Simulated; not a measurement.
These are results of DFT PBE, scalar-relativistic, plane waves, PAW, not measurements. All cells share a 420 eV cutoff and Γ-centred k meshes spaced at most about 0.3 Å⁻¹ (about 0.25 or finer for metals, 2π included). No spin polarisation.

These are static total energies at zero pressure.

Two relaxed structures of Sn4AsSe:

A.

```cif
data_structure
_symmetry_space_group_name_H-M 'P4mm'
_symmetry_Int_Tables_number 99
_cell_length_a 4.2510
_cell_length_b 4.2510
_cell_length_c 9.0043
_cell_angle_alpha 90.000
_cell_angle_beta 90.000
_cell_angle_gamma 90.000
_cell_volume 162.72
loop_
_atom_site_label
_atom_site_type_symbol
_atom_site_symmetry_multiplicity
_atom_site_Wyckoff_symbol
_atom_site_fract_x
_atom_site_fract_y
_atom_site_fract_z
_atom_site_occupancy
Sn1 Sn 1 b 0.50000 0.50000 0.34193 1
Sn2 Sn 1 a 0.00000 0.00000 0.66597 1
Sn3 Sn 1 b 0.50000 0.50000 0.98262 1
Sn4 Sn 1 a 0.00000 0.00000 0.00971 1
As1 As 1 b 0.50000 0.50000 0.65189 1
Se1 Se 1 a 0.00000 0.00000 0.34788 1
```

B.

```cif
data_structure
_symmetry_space_group_name_H-M 'Cmmm'
_symmetry_Int_Tables_number 65
_cell_length_a 5.1977
_cell_length_b 11.0808
_cell_length_c 5.3048
_cell_angle_alpha 90.000
_cell_angle_beta 90.000
_cell_angle_gamma 90.000
_cell_volume 305.53
loop_
_atom_site_label
_atom_site_type_symbol
_atom_site_symmetry_multiplicity
_atom_site_Wyckoff_symbol
_atom_site_fract_x
_atom_site_fract_y
_atom_site_fract_z
_atom_site_occupancy
Sn1 Sn 4 i 0.50000 0.85450 0.00000 1
Sn2 Sn 4 j 0.00000 0.85207 0.50000 1
As1 As 2 a 0.00000 0.00000 0.00000 1
Se1 Se 2 c 0.50000 0.00000 0.50000 1
```

Question: Which form is favoured at zero pressure, and by what margin per atom?

Answer: A is lower, by 102 meV/atom. A has space group P4mm (No. 99), 27.1 Å³/atom and no gap on its mesh; B has space group Cmmm (No. 65), 25.5 Å³/atom and no gap. Counting As or Se atoms around Sn (for each partner element, those within 1.25 times its shortest distance or 1.15 times the sum of covalent radii, where it is the nearest in units of that sum or under 1.3; the shortest distance is added where it exceeds 1.18 times the sum of covalent radii; a slash parts the counts of unlike sites), A has Sn 1/5 and B has Sn 4 from 3.1 Å. The lower one is the more open, so pressure narrows the difference. Both come from invented guesses. The lowest form computed isn't among them: it has space group Pm (No. 6), 28.1 Å³/atom and lies 9 meV/atom below the best shown.

In P4mm, Cmmm an odd number of electrons in the primitive cell allows no gap without spin; a larger cell or a magnetic state could open one. Cells relaxed within their symmetry can be saddle points. Some types were kept out of the candidates beforehand, so the set may lack a known form.
